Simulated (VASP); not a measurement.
GaF:

```
CELL_PARAMETERS angstrom
2.88766 0.00000 0.00000
0.00000 2.88766 0.00000
0.00000 0.00000 3.91613
ATOMIC_POSITIONS crystal
Ga 0.00000 0.00000 0.00000
F 0.50000 0.50000 0.50000
```

The cell was built by a generator and needn't be a form met in nature.

* Program: VASP 6.6.1
* Task: relaxation of cell and atoms
* Functional: RPBE
* Potentials or basis: VASP PAW PBE potentials, release 64 (Ga_d, F)
* Cutoff: 600 eV
* k mesh: 9 × 9 × 7
* Occupations: fermi-dirac, width 0.05 eV
* Spin: no spin polarisation

At the start: pressure -1.3 GPa; volume 16.33 Å³/atom.

How do energy, volume and symmetry change on relaxing?

Over 13 steps the energy falls by 126.0 meV/atom and the volume is 16.89 Å³/atom (+3.5 %); space group Pm-3m (No. 221, to 0.05 Å).

Step by step:
| step | energy change (eV) | largest force (eV/Å) | pressure (GPa) | volume (Å³) |
| --- | --- | --- | --- | --- |
| 1 | 0.0000 | 0.0000 | -1.31 | 32.65 |
| 2 | -0.1209 | 0.0000 | 0.53 | 31.97 |
| 3 | -0.1849 | 0.0000 | 2.82 | 31.12 |
| 4 | -0.1489 | 0.0000 | 7.86 | 29.04 |
| 5 | -0.1910 | 0.0000 | 5.28 | 30.15 |
| 6 | -0.2487 | 0.0000 | 1.25 | 32.83 |
| 7 | -0.2501 | 0.0000 | -0.13 | 33.87 |
| 8 | -0.2509 | 0.0000 | 0.25 | 33.53 |
| 9 | -0.2509 | 0.0000 | 0.34 | 33.46 |
| 10 | -0.2515 | 0.0000 | 0.28 | 33.54 |
| 11 | -0.2519 | 0.0000 | 0.10 | 33.69 |
| 12 | -0.2519 | 0.0000 | 0.13 | 33.67 |
| 13 | -0.2519 | 0.0000 | -0.04 | 33.79 |

Final structure:
```yaml
crystal:
  lattice:
    - [3.22626, 0.00000, 0.00000]
    - [0.00000, 3.22626, 0.00000]
    - [0.00000, 0.00000, 3.24614]
  atoms:
    - { symbol: Ga, position: [0.00000, 0.00000, 0.00000] }
    - { symbol: F, position: [0.50000, 0.50000, 0.50000] }
```

Caveat: the PAW data sets were made with another functional, which shifts forces and pressure a little.

The RPBE cell relaxation behind this (2 atoms in its input) took 72 s of wall time on one MPI rank of Intel Xeon 6975P-C (Granite Rapids). Command: `mpirun -np 1 vasp_std > vasp.out`. The host was shared with other jobs, which can slow a run.
